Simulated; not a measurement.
# Structures of Sc2AlCd: which is lowest?

Plane-wave DFT with scalar-relativistic PAW potentials, cutoff 420 eV, Γ-centred meshes chosen by cell and gap, Gaussian smearing with energies taken to zero width. Every cell was relaxed (cell and atoms) in a run of its own, within the symmetry of its start. Functional: PBEsol.

Relaxed structures (starts from databases or built by putting these elements on another compound's sites):
A. P6_3/mmc, 8 atoms in the computed cell, a = 3.226 Å, c = 18.946 Å; sites (symmetry × multiplicity) Sc 3m. × 4, Al -6m2 × 2, Cd -3m. × 2; start: built
B. P4/mmm, 4 atoms in the computed cell, a = 4.865 Å, c = 3.392 Å; sites (symmetry × multiplicity) Sc mmm. × 2, Al 4/mmm × 1, Cd 4/mmm × 1; start: built

Question: Rank them by energy. Could pressure change the order?

Answer:
```csv
structure,group,E − E(lowest) (meV/atom),V (Å³/atom),gap on mesh (eV)
B,P4/mmm,0.0,20.07,0.00
A,P6_3/mmc,231,21.34,0.00
```

B is lowest, 231 meV/atom under A. The lowest is also the densest of these, so pressure wouldn't bring one of the others in at first order. Other structures may lie lower than all of these, and vibrations aren't counted.

Time and hardware: two timed runs behind this (PBEsol cell relaxation; inputs of 4 to 8 atoms) took 24 s of wall time each, on one thread of AMD EPYC 9R45 (Zen 5). Launch command: `dft run input.yaml --threads 1 --pin off --max-ram 2560MiB --backend cpu --events-out ev --progress --plain --runs-dir out`. The hosts were shared, so the times are rough. The program was a development build.
